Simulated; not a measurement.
What strain does to MgBr₂ (3R-MoS2 type)

MgBr₂ in the 3R-MoS2 structure, relaxed with r2SCAN+rVV10. The symmetry is R3m (No. 160, trigonal); conventional cell a = 3.723 Å, c = 19.899 Å, 26.54 Å³ an atom. Mg has 6 Br at 2.72 Å; Br has 3 Mg at 2.72 Å.

The axes x, y and z are those of this cell:
```
CELL_PARAMETERS angstrom
1.86147 1.07472 6.63310
-1.86147 1.07472 6.63310
0.00000 -2.14944 6.63310
ATOMIC_POSITIONS crystal
Mg 0.00000 0.00000 0.00000
Br 0.41688 0.41688 0.41688
Br 0.24979 0.24979 0.24979
```

Unstrained: With PBE the valence top lies at T and the conduction bottom at Γ, 3.502 eV higher; the smallest vertical gap, at Γ, is 3.591 eV. r2SCAN gives an indirect gap of 4.256 eV, from T to Γ; the least direct gap is 4.347 eV at Γ. HSE06 gives an indirect gap of 4.622 eV, from T to Γ; the least direct gap is 4.718 eV at Γ. Meshes: PBE 8×8×8, r2SCAN 8×8×8, HSE06 6×6×6. Strains are changes of length per length. After each strain the atoms were relaxed again with r2SCAN+rVV10 within the symmetry that the strain leaves, so tilts or polar shifts that break it weren't tested; points keep the names that they have in the unstrained zone. All values are calculated for a non-magnetic cell, which may be hypothetical.

Changes of the least gap in eV (an overlap counts as a negative gap):
```json
{"strain": "isotropic -2.0 % on every length", "volume change (%)": "-5.9", "space group": "R3m", "PBE": "+0.074", "r2SCAN": "+0.093", "HSE06": "+0.084"}
{"strain": "isotropic +5.0 % on every length", "volume change (%)": "+15.8", "space group": "R3m", "PBE": "-0.367", "r2SCAN": "-0.421", "HSE06": "-0.358"}
{"strain": "epitaxial +5.0 % in the xy plane, free normal strain -1.65 %", "volume change (%)": "+8.4", "space group": "R3m", "PBE": "-0.606", "r2SCAN": "-0.656", "HSE06": "-0.615"}
```

Isotropic -2.0 % on every length. HSE06: the gap goes from 4.622 to 4.706 eV (+0.084 eV). Stress change with PBE, compression positive: xx +2.39, yy +2.39, zz +1.09 GPa. For HSE06, dE_g/d ln V = -1.4 eV over this step.

Isotropic +5.0 % on every length. HSE06: the gap goes from 4.622 to 4.264 eV (-0.358 eV); the edges go from T → Γ to (0, 1/6, -1/3) → Γ. Stress change with PBE, compression positive: xx -3.98, yy -3.98, zz -1.26 GPa.

Epitaxial +5.0 % in the xy plane, free normal strain -1.65 %. HSE06: the gap goes from 4.622 to 4.007 eV (-0.615 eV); the edges go from T → Γ to Γ–S₀ (0.49) → Γ. Stress change with PBE, compression positive: xx -3.97, yy -3.97, zz -0.29 GPa.

The runs are scalar-relativistic, without spin-orbit coupling.

Wall times with 3 atoms in the input: PBE single point (4 runs), 5.9 to 6.5 s each; r2SCAN single point (4 runs), 11 to 14 s each; HSE06 single point (4 runs), 4.6 to 5.7 min each. They ran on 2 threads (processor not recorded). This isn't a like-for-like benchmark. The program was a development build.
